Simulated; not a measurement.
## CsCl-type CaTl

The computed numbers are results of PBE, scalar-relativistic (no spin polarisation) in a plane-wave PAW code at 420 eV, Γ-centred 6×6×3 mesh, 0.05 eV Gaussian smearing. The datasets are the program's generated set soft_2.

```xyz
4
Lattice="3.9029 0.0000 0.0000 0.0000 3.9029 0.0000 0.0000 0.0000 7.8058" Properties=species:S:1:pos:R:3 pbc="T T T"
Ca    0.0000    0.0000    0.0000
Tl    1.9515    1.9515    1.9515
Ca    0.0000    0.0000    3.9029
Tl    1.9515    1.9515    5.8544
```

The compound is reported in the structure type of the start.

The cell above (space group Pm-3m at a tolerance of 0.05 Å) comes from a relaxation within its symmetry on a finer mesh. All atoms were then moved at random (spread 0.10 Å) and the cell was relaxed without symmetry.

Problem. What does it relax into?

Solution. It doesn't stay. The energy falls by 1.0 meV/atom and the symmetry goes from Pm-3m to P4/mmm (No. 123, tolerance 0.05 Å), with a volume change of 0.3 %. It stays metallic.

The relaxed cell:

```xyz
4
Lattice="3.8449 0.0048 -0.0039 0.0048 3.8628 0.0055 -0.0079 0.0110 8.0295" Properties=species:S:1:pos:R:3 pbc="T T T"
Ca   -0.0141    0.0914   -0.0418
Tl    1.9146    2.0328    1.9641
Ca   -0.0108    0.0979    3.9746
Tl    1.9009    2.0384    5.9782
```

Conventional cell at that tolerance: a = 3.85 Å, b = 3.85 Å, c = 4.01 Å, α = 90.00°, β = 90.00°, γ = 90.00°.

step (a selection, trial steps included), E − E(end) (meV/atom) and a bar:
```
        1       30.1 ##############################
        2        2.4 ##
        3        0.8 #
        4        0.8 #
        5        0.8 #
        6        0.7 #
        7        0.4 
        8        0.0 
        9        0.0
```

For elements this heavy, spin–orbit coupling would shift levels and gaps; it isn't included here. The k-mesh is coarse, so small energy differences aren't converged.

Wall time of the runs with 4 atoms in the input, where recorded: PBE single point, 2.2 s; PBE cell relaxation, 92 s. They ran on 2 threads of Arm Neoverse V1. Launch command: `dft run input.yaml --threads 2 --pin off --max-ram 2662MiB --backend cpu --events-out ev --progress --plain --runs-dir out`. The times give a sense of scale, and aren't a controlled comparison. The hosts were shared, and the program was a development build.
